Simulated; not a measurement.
# Fe, diamond: geometry optimisation

The calculation used an electronic-structure code, DFT, PBEsol, plane waves (420 eV) with PAW, scalar-relativistic. (PAW data from PBE, frozen cores regenerated.)

k-point mesh 11×11×11, Fermi-Dirac smearing 0.05 eV, starting moments 2.50 ×2 μB. Cell and atoms relax.

Starting structure:

```
Fe
1.0
     0.00000    2.51451    2.51451
     2.51451    0.00000    2.51451
     2.51451    2.51451    0.00000
Fe
2
Direct
  0.12500 0.12500 0.12500
  0.87500 0.87500 0.87500
```

Question: What cell does the relaxation end in?

Answer: Fd-3m with a = 4.805 Å; 13.87 Å³ per atom against 15.90 at the start (-12.8 %).

Question: How much energy does the relaxation gain?

Answer: 126.7 meV per atom.

Question: Which magnetic state does it end in?

Answer: non-magnetic.

Cost: the PBEsol relaxation behind this (2 atoms in its input) took 19 s on 2 threads of Intel Xeon Platinum 8375C (Ice Lake). The host was shared, and the program was a development build.
